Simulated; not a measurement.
# Hf2Si: from a guess to a relaxed structure

The task: take a trial cell of Hf2Si to zero force and stress.

Program: an electronic-structure code. Level of theory: DFT PBE, scalar-relativistic, plane waves, PAW. These are calculated values, not measurements.

1 further run of the same task is left out (it didn't finish).

## (1) The system as given

It takes space group Fd-3m (No. 227, cubic). The conventional cell has a = 7.587 Å, b = 7.587 Å, c = 7.587 Å, α = 90.00°, β = 90.00°, γ = 90.00°. Hf (site symmetry -3m) is surrounded by 6 Hf at 2.68 Å and 6 Si at 3.15 Å. Si (site symmetry -43m) has 12 Hf at 3.15 Å as nearest neighbours.

Coordinates:

```cif
data_structure
_symmetry_space_group_name_H-M 'Fd-3m:1'
_symmetry_Int_Tables_number 227
_cell_length_a 7.5870
_cell_length_b 7.5870
_cell_length_c 7.5870
_cell_angle_alpha 90.000
_cell_angle_beta 90.000
_cell_angle_gamma 90.000
_cell_volume 436.72
loop_
_atom_site_label
_atom_site_type_symbol
_atom_site_symmetry_multiplicity
_atom_site_Wyckoff_symbol
_atom_site_fract_x
_atom_site_fract_y
_atom_site_fract_z
_atom_site_occupancy
Hf1 Hf 16 d 0.12500 0.62500 0.12500 1
Si1 Si 8 a 0.50000 0.00000 0.50000 1
```

Recipe of the guess: species swapped into a database cell of TaCo2 (Fd-3m, No. 227), with Si on the Ta sites and Hf on the Co sites. Lengths come from tabulated atomic sizes and are only a guess.

## (2) The guess as it stands, on a coarse mesh

Input file input.yaml:

```yaml
crystal:
  lattice:
    - [0.0, 3.79348733, 3.79348733]
    - [3.79348733, 0.0, 3.79348733]
    - [3.79348733, 3.79348733, 0.0]
  atoms:
    - { symbol: Hf, position: [0.125, 0.125, 0.125] }
    - { symbol: Hf, position: [0.625, 0.125, 0.125] }
    - { symbol: Hf, position: [0.125, 0.125, 0.625] }
    - { symbol: Hf, position: [0.125, 0.625, 0.125] }
    - { symbol: Si, position: [0.5, 0.5, 0.5] }
    - { symbol: Si, position: [0.75, 0.75, 0.75] }
basis:
  ecutwfc: 420
kpoints:
  mp_grid: { grid: [4, 4, 4] }
hamiltonian:
  xc: pbe
scf:
  occupations: { method: gaussian, width: 0.1 }
  lower_state_search: "off"
output:
  forces: true
  stress: true
  eigenvalues: true
```

Run with:

```console
$ dft run input.yaml --threads 1 --pin off --max-ram 2048MiB --backend cpu --events-out ev --progress --plain --runs-dir out
```

Standard output, shortened:

```text
Warning: RAYON_NUM_THREADS=1 ignored (pool sized by the plan → 1); use --threads N
[...]
Pseudopotentials: kind: paw
Pseudopotential: Hf, paw, valence charge 26, recommended cutoff 420 eV (normal), Hf.paw
Pseudopotential: Si, paw, valence charge 4, recommended cutoff 420 eV (normal), Si.paw
Functional definition: PBE
[...]
Crystal: 6 atoms, lattice volume = 109.181 Å³
Basis set: ecut = 420 eV, 2109 PW (Γ), exchange–correlation on 72×72×72 points (8 copies of the dense FFT grid, shifted against one another)
Bands: 68, of which v1, the nominal top of the filled ones, is band 56 counted from 1 (55 counted from 0)
Symmetry: 48 space group operations
Space group: Fd-3m (ITA 227), of the structure as read, at distance tolerance 4.8e-5 Å
k-points: 8 of 64
[...]
SCF iter   1: F=—  HF=-64153.209196 eV  |F-HF|=—  |Δ(HF+E_count)|=         —  Δρ=6.31e-3  dr2=7.22e-2  ethr=1.77e-3  ⟨swp⟩=5.8  Hψ=1778  notcnv=0  defer=5
[...]
SCF iter   7: F=-64153.190765 eV  HF=-64153.190765 eV  |F-HF|=2.87e-9  |Δ(HF+E_count)|=   1.37e-7  Δρ=4.54e-6  dr2=1.55e-8  ethr=8.93e-11  ⟨swp⟩=13.1  Hψ=3197  notcnv=0
[...]
SCF converged after 7 iterations
Free energy (F): -64153.190765 eV
[...]
E sigma→0 (E₀):  -64153.174433 eV
Entropy (-TS):   -0.032664 eV (-5.444 meV/atom)
Fermi energy:    19.006952 eV
[...]
--- Forces (eV/Å), atoms counted from 1 ---
  atom   1  Hf     0.00000000     0.00000000     0.00000000
  atom   2  Hf     0.00000000    -0.00000000    -0.00000000
  atom   3  Hf     0.00000000    -0.00000000     0.00000000
  atom   4  Hf     0.00000000    -0.00000000     0.00000000
  atom   5  Si     0.00000000     0.00000000     0.00000000
  atom   6  Si    -0.00000000    -0.00000000     0.00000000
[...]
--- Stress (GPa, compression-positive) ---
       14.173832       0.000000      -0.000000
        0.000000      14.173832       0.000000
        0.000000       0.000000      14.173832
  P = ⅓ Tr σ = 14.1738 GPa (141.738 kbar)
--- Band table (eV; the first three rows and the last of 8) ---
[...]
```

Run time: 3.4 s. Hardware: 1 thread of Arm Neoverse V2, shared host; peak memory 0.38 GiB.

The probe gives pressure 14.2 GPa, largest force 0.00 eV/Å, gap on this mesh none (metal). A guess like this is first relaxed loosely on the coarse mesh.

## (3) Coarse relaxation

Edit input.yaml of step 2 so:

```diff
@@ -25 +25,6 @@
   eigenvalues: true
+relax:
+  adjacent_minimum: "off"
+  f_tol: 0.04
+  max_steps: 70
+  cell: { stress_tol: 0.4 }
```

Run with:

```console
$ dft run input.yaml --threads 1 --pin off --max-ram 2048MiB --backend cpu --events-out ev --progress --plain --runs-dir out
```

Standard output:

```text
Warning: RAYON_NUM_THREADS=1 ignored (pool sized by the plan → 1); use --threads N
Engine: dft, aarch64-unknown-linux-gnu
[... 4 set-up lines as earlier in the session ...]
  parameter kappa = 0.804
  parameter beta = 0.06672455060314922
  exchange = pbe_x(kappa = kappa, mu = beta*pi^2/3)
  correlation = pbe_c(beta = beta)
Crystal: 6 atoms, lattice volume = 109.181 Å³
Basis set: ecut = 420 eV, 2109 PW (Γ), exchange–correlation on 72×72×72 points (8 copies of the dense FFT grid, shifted against one another)
Bands: 68, of which v1, the nominal top of the filled ones, is band 56 counted from 1 (55 counted from 0)
[... 2 set-up lines as earlier in the session ...]
k-points: 8 of 64
Non-local potential: Hf, projectors of the file, l = 0: 3, l = 1: 2, l = 2: 2, l = 3: 3
Non-local potential: Si, projectors of the file, l = 0: 2, l = 1: 2, l = 2: 2
PAW form: soft (Blöchl's): semilocal exchange-correlation on the pseudo side does not see the compensation charge
PAW one-centre angular grid: Hf, 590 points (default); XC on 64 Gauss nodes
PAW one-centre angular grid: Si, 110 points (default); XC on 64 Gauss nodes
Initial density: superposition of atomic densities (neutral atoms: chi_scale 0, normalization atom), corrected by the library's trained network
Initial wavefunctions: pseudopotential atomic-orbital guess
Functional: x = pbe(κ = 0.804, μ = 0.2195149727645171), c = pbe(β = 0.06672455060314922)
SCF iter   1: F=—  HF=-64153.209196 eV  |F-HF|=—  |Δ(HF+E_count)|=         —  Δρ=6.31e-3  dr2=7.22e-2  ethr=1.77e-3  ⟨swp⟩=5.8  Hψ=1778  notcnv=0  defer=5
preconditioner: auto → Resta (q_TF=auto, 2.740 Å⁻¹)  ε∞=5.8  [insulator: Δε(μ)=0.148 eV  Ē_g=16.627 eV  σ=0.100 eV  W_gap=0.67  n_scr=26 (ndim 8)  ℏωp=36.2 eV  f_vac=0.000  D(μ)=5.84/eV (n_scr^D=58)  ε∞_Penn≈5.8]
SCF iter   2: F=—  HF=-64153.191629 eV  |F-HF|=—  |Δ(HF+E_count)|=   1.76e-2  Δρ=3.25e-3  dr2=1.13e-2  ethr=6.45e-5  ⟨swp⟩=1.9  Hψ=695  notcnv=0  defer=6
SCF iter   3: F=—  HF=-64153.191027 eV  |F-HF|=—  |Δ(HF+E_count)|=   6.01e-4  Δρ=9.66e-4  dr2=8.53e-4  ethr=1.01e-5  ⟨swp⟩=2.4  Hψ=873  notcnv=0  defer=6
SCF iter   4: F=—  HF=-64153.191026 eV  |F-HF|=—  |Δ(HF+E_count)|=   1.56e-6  Δρ=5.65e-4  dr2=2.55e-4  ethr=7.62e-7  ⟨swp⟩=2.9  Hψ=974  notcnv=0  defer=6
SCF iter   5: F=—  HF=-64153.190799 eV  |F-HF|=—  |Δ(HF+E_count)|=   2.27e-4  Δρ=9.87e-5  dr2=9.07e-6  ethr=2.28e-7  ⟨swp⟩=2.2  Hψ=949  notcnv=0  defer=6
SCF iter   6: F=—  HF=-64153.190765 eV  |F-HF|=—  |Δ(HF+E_count)|=   3.37e-5  Δρ=2.83e-5  dr2=8.59e-7  ethr=8.10e-9  ⟨swp⟩=3.2  Hψ=1044  notcnv=0  defer=6
SCF iter   7: F=-64153.190765 eV  HF=-64153.190765 eV  |F-HF|=2.76e-9  |Δ(HF+E_count)|=   8.12e-8  Δρ=4.53e-6  dr2=1.54e-8  ethr=8.93e-11  ⟨swp⟩=13.5  Hψ=3670  notcnv=0
SCF 1 converged in 7 iterations: F = -64153.190765 eV  dr2 = 1.54e-8
relax step   1: F+E_penalty+E_count = -64153.19076507 eV  Δ(F+E_penalty+E_count) = +0.000e0 eV  max|allowed force component| = 5.089e-17 eV/Å  Δτ_max = 0.0000 Å  P = +14.174 GPa  Ω = 109.181 Å³  (7 SCF iters, dr2 threshold 1.00e-7 eV, accepted)
Crystal: 6 atoms, lattice volume = 125.939 Å³
Basis set: ecut = 420 eV, 2445 PW (Γ), exchange–correlation on 72×72×72 points (8 copies of the dense FFT grid, shifted against one another)
Initial density: handed on by an earlier stage of this run
Initial wavefunctions: those handed on with the density
iter 1 solved again at ethr=1.10e-3 eV; its pass at ethr=3.10e-3 eV (dr2=1.23e0 eV) is discarded
SCF iter   1: F=—  HF=-64154.007777 eV  |F-HF|=—  |Δ(HF+E_count)|=         —  Δρ=1.57e-2  dr2=1.23e0  ethr=1.10e-3  ⟨swp⟩=1.2  Hψ=2922  notcnv=0
preconditioner: auto → Kerker (q_TF=auto, 2.675 Å⁻¹)  [metal: Δε(μ)=0.092 eV  Ē_g=16.368 eV  σ=0.100 eV  W_gap=0.42  n_scr=50 (ndim 8)  ℏωp=33.7 eV  f_vac=0.000  D(μ)=11.11/eV (n_scr^D=136)]
SCF iter   2: F=—  HF=-64153.829731 eV  |F-HF|=—  |Δ(HF+E_count)|=   1.78e-1  Δρ=8.75e-3  dr2=3.87e-1  ethr=1.10e-3  ⟨swp⟩=2.0  Hψ=635  notcnv=0
SCF iter   3: F=—  HF=-64153.761209 eV  |F-HF|=—  |Δ(HF+E_count)|=   6.85e-2  Δρ=1.69e-3  dr2=4.29e-3  ethr=3.45e-4  ⟨swp⟩=2.0  Hψ=705  notcnv=0  defer=27
SCF iter   4: F=—  HF=-64153.763221 eV  |F-HF|=—  |Δ(HF+E_count)|=   2.01e-3  Δρ=7.38e-4  dr2=9.31e-4  ethr=3.83e-6  ⟨swp⟩=2.0  Hψ=920  notcnv=0  defer=27
SCF iter   5: F=—  HF=-64153.761928 eV  |F-HF|=—  |Δ(HF+E_count)|=   1.29e-3  Δρ=4.47e-4  dr2=7.12e-4  ethr=8.31e-7  ⟨swp⟩=2.0  Hψ=953  notcnv=0  defer=27
SCF iter   6: F=—  HF=-64153.761844 eV  |F-HF|=—  |Δ(HF+E_count)|=   8.41e-5  Δρ=1.89e-4  dr2=1.12e-4  ethr=6.35e-7  ⟨swp⟩=2.6  Hψ=822  notcnv=0  defer=27
SCF iter   7: F=—  HF=-64153.761857 eV  |F-HF|=—  |Δ(HF+E_count)|=   1.25e-5  Δρ=3.58e-5  dr2=2.76e-6  ethr=9.97e-8  ⟨swp⟩=2.0  Hψ=823  notcnv=0  defer=27
SCF iter   8: F=-64153.761856 eV  HF=-64153.761857 eV  |F-HF|=2.76e-7  |Δ(HF+E_count)|=   8.48e-9  Δρ=1.27e-5  dr2=3.77e-7  ethr=5.36e-10  ⟨swp⟩=10.1  Hψ=2581  notcnv=0
SCF 2 converged in 8 iterations: F = -64153.761856 eV  dr2 = 3.77e-7
relax step   2: F+E_penalty+E_count = -64153.76185643 eV  Δ(F+E_penalty+E_count) = -5.711e-1 eV  max|allowed force component| = 6.939e-17 eV/Å  Δτ_max = 0.0000 Å  P = -0.820 GPa  Ω = 125.939 Å³  energy of the carried Pulay correction = -5.793e-3 eV  (8 SCF iters, dr2 threshold 6.00e-7 eV, accepted)
Crystal: 6 atoms, lattice volume = 124.892 Å³
Basis set: ecut = 420 eV, 2421 PW (Γ), exchange–correlation on 72×72×72 points (8 copies of the dense FFT grid, shifted against one another)
iter 1 solved again at ethr=2.79e-6 eV; its pass at ethr=3.10e-3 eV (dr2=3.12e-3 eV) is discarded
SCF iter   1: F=—  HF=-64153.766219 eV  |F-HF|=—  |Δ(HF+E_count)|=         —  Δρ=8.27e-4  dr2=3.11e-3  ethr=2.79e-6  ⟨swp⟩=2.0  Hψ=2262  notcnv=0
preconditioner: auto → Kerker (q_TF=auto, 2.679 Å⁻¹)  [metal: Δε(μ)=0.035 eV  Ē_g=16.358 eV  σ=0.100 eV  W_gap=0.20  n_scr=50 (ndim 8)  ℏωp=33.9 eV  f_vac=0.000  D(μ)=11.76/eV (n_scr^D=168)]
SCF iter   2: F=—  HF=-64153.765773 eV  |F-HF|=—  |Δ(HF+E_count)|=   4.45e-4  Δρ=4.35e-4  dr2=8.52e-4  ethr=2.77e-6  ⟨swp⟩=1.6  Hψ=567  notcnv=0
SCF iter   3: F=—  HF=-64153.765616 eV  |F-HF|=—  |Δ(HF+E_count)|=   1.58e-4  Δρ=7.13e-5  dr2=5.88e-6  ethr=7.61e-7  ⟨swp⟩=2.0  Hψ=632  notcnv=0
SCF iter   4: F=—  HF=-64153.765651 eV  |F-HF|=—  |Δ(HF+E_count)|=   3.55e-5  Δρ=5.08e-5  dr2=2.95e-6  ethr=5.36e-10  ⟨swp⟩=8.1  Hψ=2914  notcnv=0
SCF iter   5: F=—  HF=-64153.765647 eV  |F-HF|=—  |Δ(HF+E_count)|=   4.15e-6  Δρ=1.81e-5  dr2=8.50e-7  ethr=2.63e-9  ⟨swp⟩=2.0  Hψ=997  notcnv=0
SCF iter   6: F=-64153.765647 eV  HF=-64153.765647 eV  |F-HF|=7.36e-8  |Δ(HF+E_count)|=   1.32e-7  Δρ=7.74e-6  dr2=1.19e-7  ethr=5.36e-10  ⟨swp⟩=4.1  Hψ=1935  notcnv=0
SCF 3 converged in 6 iterations: F = -64153.765647 eV  dr2 = 1.19e-7
relax step   3: F+E_penalty+E_count = -64153.76564698 eV  Δ(F+E_penalty+E_count) = -3.791e-3 eV  max|allowed force component| = 3.778e-17 eV/Å  Δτ_max = 0.0000 Å  P = -0.239 GPa  Ω = 124.892 Å³  energy of the carried Pulay correction = -5.455e-3 eV  (6 SCF iters, dr2 threshold 6.00e-7 eV, accepted)
Basis set: ecut = 420 eV, 2421 PW (Γ), exchange–correlation on 80×80×80 points (8 copies of the dense FFT grid, shifted against one another)
Initial wavefunctions: pseudopotential atomic-orbital guess (no wavefunctions were taken with the density)
iter 1 solved again at ethr=2.39e-8 eV; its pass at ethr=3.10e-3 eV (dr2=2.68e-5 eV) is discarded
SCF iter   1: F=—  HF=-64153.771196 eV  |F-HF|=—  |Δ(HF+E_count)|=         —  Δρ=1.93e-4  dr2=6.88e-6  ethr=2.39e-8  ⟨swp⟩=3.1  Hψ=3260  notcnv=0
preconditioner: auto → Kerker (q_TF=auto, 2.679 Å⁻¹)  [metal: Δε(μ)=0.026 eV  Ē_g=16.357 eV  σ=0.100 eV  W_gap=0.14  n_scr=50 (ndim 8)  ℏωp=33.9 eV  f_vac=0.000  D(μ)=11.95/eV (n_scr^D=168)]
SCF iter   2: F=—  HF=-64153.771205 eV  |F-HF|=—  |Δ(HF+E_count)|=   8.34e-6  Δρ=1.02e-4  dr2=2.58e-6  ethr=6.15e-9  ⟨swp⟩=2.1  Hψ=997  notcnv=0
SCF iter   3: F=—  HF=-64153.771206 eV  |F-HF|=—  |Δ(HF+E_count)|=   1.39e-6  Δρ=6.41e-5  dr2=8.20e-7  ethr=2.30e-9  ⟨swp⟩=2.0  Hψ=867  notcnv=0
SCF iter   4: F=—  HF=-64153.771207 eV  |F-HF|=—  |Δ(HF+E_count)|=   1.33e-6  Δρ=9.45e-6  dr2=2.66e-8  ethr=7.32e-10  ⟨swp⟩=2.0  Hψ=647  notcnv=0
SCF iter   5: F=-64153.771207 eV  HF=-64153.771207 eV  |F-HF|=7.42e-10  |Δ(HF+E_count)|=   3.51e-8  Δρ=1.02e-6  dr2=1.17e-9  ethr=3.43e-12  ⟨swp⟩=3.1  Hψ=2312  notcnv=0
SCF 4 converged in 5 iterations: F = -64153.771207 eV  dr2 = 1.17e-9
relax step   4: F+E_penalty+E_count = -64153.77120741 eV  Δ(F+E_penalty+E_count) = -5.560e-3 eV  max|allowed force component| = 7.401e-17 eV/Å  Δτ_max = 0.0000 Å  P = -0.231 GPa  Ω = 124.892 Å³  stress off target by 2.31e-1 GPa  SCF on the basis re-selected at this cell (its energy is not comparable with the rows above)  (5 SCF iters)
basis re-selected at this cell: Δ(F+E_penalty+E_count) = -5.560e-3 eV, ΔP = +0.008 GPa vs the last step (what re-selecting the basis moved, of the pressure what is left beyond the Pulay correction that the steps carried, after the strain that the cell walked since its last selection, with what the two solves' SCF thresholds leave and, on support functions, any second-order correction that the steps lacked; it is no measure of the basis error at this ecutwfc). The dense FFT grid was sized anew with the basis: this SCF ran on 40×40×40 points, the steps before it on 36×36×36, so part of this shift can come from that change (see relax.cell in the input reference). This SCF's stress stands 2.31e-1 GPa from its target on what of the cell is left free (relax.cell.stress_tol is 4.00e-1 GPa) and its largest allowed force component is 7.40e-17 eV/Å (relax.f_tol is 4.00e-2 eV/Å): within both
SCF converged after 5 iterations
Free energy (F): -64153.771207 eV
Harris-Foulkes:  -64153.771207 eV  (|F-HF|=7.42e-10)
Internal energy: -64153.711435 eV  (E = F + TS)
E sigma→0 (E₀):  -64153.741321 eV
Entropy (-TS):   -0.059772 eV (-9.962 meV/atom)
Fermi energy:    16.309874 eV
--- Per-component energies (eV) ---
  E_band       = -114.383356
  E_kinetic    = 1792.211503
  E_local      = -26534.408982  (includes V_loc(G=0)·N_el)
  E_nonlocal   = -4926.991727
  E_hartree    = 12521.163674
  E_xc         = -1314.030641
  E_vxc        = -1162.903194  (∫ρ·V_xc dr)
  E_paw        = -28739.196403  (= ΣΔE_a)
  E_vpaw       = 5675.380967  (= ΣTr[D̂ρ^β])
  E_aug_tail   = 0.000008  (compensation charges beyond the density's cutoff)
  E_ewald      = -16952.458868
  E_smearing   = -0.059772  (= −TS)
  E_closure    = 0.000000  (closes the sum)
  Σ components = -64153.771207   (vs F -64153.771207, Δ=0.00e0)
--- Forces (eV/Å), atoms counted from 1 ---
  atom   1  Hf     0.00000000    -0.00000000     0.00000000
  atom   2  Hf     0.00000000    -0.00000000    -0.00000000
  atom   3  Hf     0.00000000    -0.00000000     0.00000000
  atom   4  Hf     0.00000000    -0.00000000    -0.00000000
  atom   5  Si     0.00000000     0.00000000    -0.00000000
  atom   6  Si    -0.00000000    -0.00000000    -0.00000000
  max |Σ_I F_I| component: 5.55e-17 eV/Å
--- Stress (GPa, compression-positive) ---
       -0.230947      -0.000000      -0.000000
       -0.000000      -0.230947      -0.000000
       -0.000000      -0.000000      -0.230947
  P = ⅓ Tr σ = -0.2309 GPa (-2.309 kbar)
--- Band table (eV; the first three rows and the last of 8) ---
  k-point 0: bands = ["-45.4088", "-45.2213", "-45.2213", "-45.2213", "-15.3454", "-14.5497", "-14.5497", "-14.5497", "-14.3021", "-14.3021", "-13.6111", "-13.6111", "-13.6111", "-13.2997", "-13.2997", "-13.2997", "4.6444", "4.6706", "4.6706", "4.6706", "4.6791", "4.6791", "4.6837", "4.7007", "4.7007", "4.7007", "4.7051", "4.7051", "4.7051", "4.7430", "4.7430", "4.7430", "4.7477", "4.7795", "4.7795", "4.7931", "4.7931", "4.7931", "4.7938", "4.7938", "4.7938", "4.8395", "4.8395", "4.8395", "6.9142", "11.1472", "11.2002", "12.7042", "12.7042", "12.7042", "13.7034", "13.7034", "13.7034", "15.6977", "15.6977", "15.6977", "15.7011", "15.7011", "18.0240", "19.6957", "19.6957", "20.4706", "20.4706", "20.4706", "20.7514", "20.8233", "20.8233", "20.8233"]
  k-point 1: bands = ["-45.3894", "-45.2412", "-45.2213", "-45.2213", "-15.1887", "-14.4891", "-14.4828", "-14.4828", "-14.2496", "-14.2496", "-13.7181", "-13.7181", "-13.6110", "-13.5697", "-13.3277", "-13.3277", "4.6559", "4.6733", "4.6831", "4.6831", "4.6849", "4.6849", "4.6894", "4.6992", "4.7055", "4.7055", "4.7089", "4.7089", "4.7111", "4.7329", "4.7426", "4.7426", "4.7437", "4.7688", "4.7688", "4.7726", "4.7864", "4.7864", "4.7912", "4.7936", "4.7936", "4.8166", "4.8166", "4.8394", "7.3882", "10.1407", "11.4761", "13.0518", "13.0518", "13.2645", "13.9043", "13.9043", "14.3070", "15.4138", "15.4138", "15.5397", "16.3711", "16.3711", "18.0741", "18.0741", "18.8417", "19.0581", "20.0669", "20.3268", "20.3268", "20.6493", "20.6784", "20.6784"]
  k-point 2: bands = ["-45.3625", "-45.2688", "-45.2213", "-45.2213", "-15.0183", "-14.4348", "-14.4348", "-14.2028", "-14.0783", "-14.0438", "-14.0438", "-13.9689", "-13.9689", "-13.6108", "-13.3462", "-13.3462", "4.6650", "4.6842", "4.6873", "4.6873", "4.6920", "4.6985", "4.6985", "4.7107", "4.7140", "4.7140", "4.7155", "4.7200", "4.7316", "4.7316", "4.7366", "4.7393", "4.7393", "4.7417", "4.7417", "4.7438", "4.7817", "4.7817", "4.7887", "4.7887", "4.7895", "4.7939", "4.7939", "4.8394", "8.2708", "9.1159", "11.2779", "13.5526", "13.5526", "13.6312", "14.0483", "14.0483", "15.2396", "15.2396", "16.0652", "16.2653", "17.0206", "17.0206", "17.3459", "17.3459", "17.5241", "17.6753", "19.0474", "19.9402", "19.9402", "20.2473", "20.2473", "20.4912"]
  k-point 7: bands = ["-45.3158", "-45.3158", "-45.2214", "-45.2214", "-14.6294", "-14.6294", "-14.3228", "-14.3228", "-14.0546", "-14.0546", "-14.0421", "-14.0421", "-13.7581", "-13.7581", "-13.4696", "-13.4696", "4.6889", "4.6889", "4.6984", "4.6984", "4.7023", "4.7023", "4.7052", "4.7052", "4.7087", "4.7087", "4.7216", "4.7216", "4.7247", "4.7247", "4.7288", "4.7288", "4.7387", "4.7387", "4.7538", "4.7538", "4.7655", "4.7655", "4.7826", "4.7826", "4.7925", "4.7925", "4.7997", "4.7997", "8.9195", "8.9195", "11.7931", "11.7931", "14.1690", "14.1690", "14.5181", "14.5181", "15.4427", "15.4427", "15.5950", "15.5950", "16.7948", "16.7948", "17.7780", "17.7780", "18.4364", "18.4364", "18.5690", "18.5690", "18.8255", "18.8255", "20.8225", "20.8225"]
--- Relaxed structure (3 steps of the walk, 3 accepted, 1 SCFs on fresh bases) ---
  F+E_penalty+E_count = -64153.77120741 eV   max|allowed force component| = 7.401e-17 eV/Å   (the final SCF, on the basis selected at the relaxed cell)
  cell:  # Å, volume = 124.8921 Å³
    - [-9.426438260856843e-34, 3.9673603007204594, 3.9673603007204594]
    - [3.9673603007204594, -8.025210951810555e-34, 3.9673603007204594]
    - [3.9673603007204594, 3.9673603007204594, 4.458450528783642e-34]
  atoms:
    - { symbol: Hf, position: [0.125, 0.125, 0.125] }
    - { symbol: Hf, position: [0.625, 0.125, 0.125] }
    - { symbol: Hf, position: [0.125, 0.125, 0.625] }
    - { symbol: Hf, position: [0.125, 0.625, 0.125] }
    - { symbol: Si, position: [0.5, 0.5, 0.5] }
    - { symbol: Si, position: [0.75, 0.75, 0.75] }
```

Wall time 16 s (1 thread of Arm Neoverse V2, shared host); peak memory 0.41 GiB.

The steps of the relaxation:

```
step  E - E(step 1) (eV/cell)  largest force component (eV/Å)  pressure (GPa)  volume (Å³)
   1                   0.0000                          0.0000           14.17       109.18
   2                  -0.5711                          0.0000           -0.82       125.94
   3                  -0.5749                          0.0000           -0.24       124.89
   4                  -0.5804                          0.0000           -0.23       124.89
```

Step 1 is the start. Step 4 repeats the geometry before it on a plane-wave basis chosen anew for that cell, so its energy need not be comparable with the rows above.

Lengths and angles in the start's conventional setting:

|  | before | after | change |
| --- | --- | --- | --- |
| a (Å) | 7.587 | 7.935 | +4.6 % |
| b (Å) | 7.587 | 7.935 | +4.6 % |
| c (Å) | 7.587 | 7.935 | +4.6 % |
| volume (Å³/atom) | 18.20 | 20.82 | +14.4 % |
| shortest distance (Å) | 2.682 | 2.805 | +4.6 % |
| space group (0.01 Å) | Fd-3m | Fd-3m | same |

Forces and stress were held to the start's 48 operations: a distortion of lower symmetry was not tested.

(Part 1 of 2 ends here.)
